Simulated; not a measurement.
A trial form of SiW7

The calculation used DFT PBE, scalar-relativistic, plane waves, PAW. Cutoff 420 eV, Gaussian smearing, Γ-centred meshes. Cell and atoms relax first on a coarse mesh, the cell is then made exact in the group found at 0.06 to 0.08 Å, and last on a converged mesh; the steps can't lower the symmetry of their start. No spin polarisation.

This trial cell of SiW7 was written down by chemical analogy (Im-3m, No. 229). Its size is a guess.

```xyz
8
Lattice="-3.1880 3.1880 3.1880 3.1880 -3.1880 3.1880 3.1880 3.1880 -3.1880" Properties=species:S:1:pos:R:3 pbc="T T T"
Si    0.0000    0.0000    0.0000
W     3.1880    0.0000    0.0000
W     1.5940    1.5940    1.5940
W     1.5940   -1.5940    1.5940
W    -1.5940    1.5940    1.5940
W     0.0000    3.1880    0.0000
W     0.0000    0.0000    3.1880
W     1.5940    1.5940   -1.5940
```

Formation energies are uncorrected and refer to the elements' standard structures at the same level.

**Question.** What does it relax into?

**Answer.** The symmetry stays Im-3m (No. 229). The volume per atom shrinks by 3.0 %, from 16.2 to 15.7 Å³. The shortest distance goes from 2.76 Å (Si–W and W–W) to 2.73 Å (Si–W and W–W). Conventional cell: a = 6.311 Å. Around Si lie 8 W at 2.73 Å and 6 W at 3.16 Å; around W on a site of symmetry 4/mmm lie 8 W at 2.73 Å, 2 Si at 3.16 Å and 4 W at 3.16 Å; W on a site of symmetry -3m has 2 Si at 2.73 Å, 6 W at 2.73 Å and 6 W at 3.16 Å.

```yaml
crystal:
  lattice:
    - [-3.15530, 3.15530, 3.15530]
    - [3.15530, -3.15530, 3.15530]
    - [3.15530, 3.15530, -3.15530]
  atoms:
    - { symbol: Si, position: [0.00000, 0.00000, 0.00000] }
    - { symbol: W, position: [0.00000, 0.50000, 0.50000] }
    - { symbol: W, position: [0.50000, 0.50000, 0.50000] }
    - { symbol: W, position: [0.00000, 0.50000, 0.00000] }
    - { symbol: W, position: [0.50000, 0.00000, 0.00000] }
    - { symbol: W, position: [0.50000, 0.00000, 0.50000] }
    - { symbol: W, position: [0.50000, 0.50000, 0.00000] }
    - { symbol: W, position: [0.00000, 0.00000, 0.50000] }
```

**Question.** How does it come out in energy, and is it a metal?

**Answer.**

| Item | Value |
| --- | --- |
| Energy over the elements | +0.13 eV/atom |
| Gap on the 8×8×8 mesh of the 8-atom cell | 0 eV (a metal) |

The separate elements lie lower, so it is unstable against them.

The last run used Gaussian smearing of 0.10 eV. Spin–orbit coupling, which can matter for W, is left out. A later test with randomly moved atoms came back to the same energy, though modes that don't fit the test's cell weren't probed. Another cell of the same search, in P4/mmm, lies 74 meV/atom lower, so this cell isn't the stable form at this level.

Timing: 3 of the runs behind this (PBE cell relaxation; inputs of 8 atoms) needed 10 s to 1.9 min of wall time each, on one thread of Intel Xeon 6975P-C (Granite Rapids). Launch command: `dft run input.yaml --threads 1 --pin off --max-ram 2560MiB --backend cpu --events-out ev --progress --plain --runs-dir out`. The hosts were shared, so the times are rough. The program was a development build.
